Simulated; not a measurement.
The calculation used an electronic-structure code, DFT PBE, scalar-relativistic, plane waves, PAW. All cells share a 420 eV cutoff and Γ-centred k meshes spaced at most about 0.3 Å⁻¹ (about 0.25 or finer for metals, 2π included). No spin polarisation in the final relaxations.

All energies are static (0 K, no zero-point motion).

Two relaxed structures of P₂C₃:

1.

```cif
data_structure
_symmetry_space_group_name_H-M 'R-3m:H'
_symmetry_Int_Tables_number 166
_cell_length_a 2.8887
_cell_length_b 2.8887
_cell_length_c 19.3378
_cell_angle_alpha 90.000
_cell_angle_beta 90.000
_cell_angle_gamma 120.000
_cell_volume 139.74
loop_
_atom_site_label
_atom_site_type_symbol
_atom_site_symmetry_multiplicity
_atom_site_Wyckoff_symbol
_atom_site_fract_x
_atom_site_fract_y
_atom_site_fract_z
_atom_site_occupancy
P1 P 6 c 0.66667 0.33333 0.92732 1
C1 C 6 c 0.33333 0.66667 0.88931 1
C2 C 3 a 0.00000 0.00000 0.00000 1
```

2.

```cif
data_structure
_symmetry_space_group_name_H-M 'P321'
_symmetry_Int_Tables_number 150
_cell_length_a 3.8645
_cell_length_b 3.8645
_cell_length_c 4.6537
_cell_angle_alpha 90.000
_cell_angle_beta 90.000
_cell_angle_gamma 120.000
_cell_volume 60.19
loop_
_atom_site_label
_atom_site_type_symbol
_atom_site_symmetry_multiplicity
_atom_site_Wyckoff_symbol
_atom_site_fract_x
_atom_site_fract_y
_atom_site_fract_z
_atom_site_occupancy
P1 P 2 d 0.33333 0.66667 0.23880 1
C1 C 3 e 0.22755 0.22755 0.00000 1
```

**Question.** Which form is favoured at zero pressure, and by what margin per atom?

**Answer.** Cell 2 is lower, by 254 meV/atom. Cell 1 has the tetradymite type, space group R-3m (No. 166), 9.3 Å³/atom and no gap on its mesh; cell 2 has space group P321 (No. 150), 12.0 Å³/atom and no gap. Counting C atoms around P (those within 1.25 times the shortest such distance or 1.15 times the sum of covalent radii; a plus sign parts nearer from farther groups), cell 1 has P 3+3 and cell 2 has P 3. Cell 2 holds C–C units of three or more atoms (shortest 1.52 Å); in cell 1 the shortest C–C distance is 2.71 Å. Even the lower one lies +1.18 eV/atom against the reference forms of the elements (uncorrected), so neither is stable at this level. Both come from invented guesses.

No dispersion correction is applied, so the spacing and binding between layers, chains or molecules are poorly described (R-3m, P321), and this can change margins and order among such cells. With atoms moved at random, P321 came back. Other cells relaxed within their symmetry can be saddle points.

Two of the runs behind this (PBE cell relaxation; inputs of 5 atoms) needed 2.7 min of wall time each, on one thread of Intel Xeon at 2.7 GHz. Launch command: `dft run input.yaml --threads 1 --pin off --max-ram 2560MiB --backend cpu --events-out ev --progress --plain --runs-dir out`. The hosts were shared with other jobs. The program was a development build.
